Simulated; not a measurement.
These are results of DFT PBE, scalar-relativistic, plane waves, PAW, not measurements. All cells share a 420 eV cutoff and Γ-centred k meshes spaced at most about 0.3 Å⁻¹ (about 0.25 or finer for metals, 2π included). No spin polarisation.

Temperature and zero-point effects are left out.

Two relaxed structures of Hg₂P:

A. Space group Fm-3m (No. 225), cubic, a = 6.624 Å. Hg is surrounded by 4 P at 2.87 Å and 6 Hg at 3.31 Å; P has 8 Hg at 2.87 Å.

B. Space group P4/mmm (No. 123), tetragonal, a = 3.828 Å, c = 5.345 Å. Hg on its first site is surrounded by 4 P at 2.71 Å; around Hg on its second site lie 2 P at 2.67 Å; P is surrounded by 6 Hg at 2.67–2.71 Å.

Question: Which form is favoured at zero pressure, and by what margin per atom?

Answer: B is lower, by 103 meV/atom. A has the anti-fluorite type, space group Fm-3m (No. 225), 24.2 Å³/atom and no gap on its mesh; B has space group P4/mmm (No. 123), 26.1 Å³/atom and no gap. Counting P atoms around Hg (those within 1.25 times the shortest such distance or 1.15 times the sum of covalent radii; the shortest distance is added where it is long for a bond; a slash parts the counts of unlike sites), A has Hg 4 from 2.9 Å and B has Hg 2/4. The lower one is the more open, so pressure narrows the difference. Even the lower one lies +0.25 eV/atom against the reference forms of the elements (uncorrected), so neither is stable at this level. Both come from invented guesses. The lowest form computed isn't among them: it has the anti-CaCl2 type, space group Pnnm (No. 58), 24.9 Å³/atom and lies 14 meV/atom below the best shown.

These runs have no spin–orbit coupling, which can matter for Hg. In Fm-3m, P4/mmm an odd number of electrons in the primitive cell allows no gap without spin; a larger cell or a magnetic state could open one. Cells relaxed within their symmetry can be saddle points. Some structure types and database cells were kept out of the candidates from the start, so a known form may be missing.
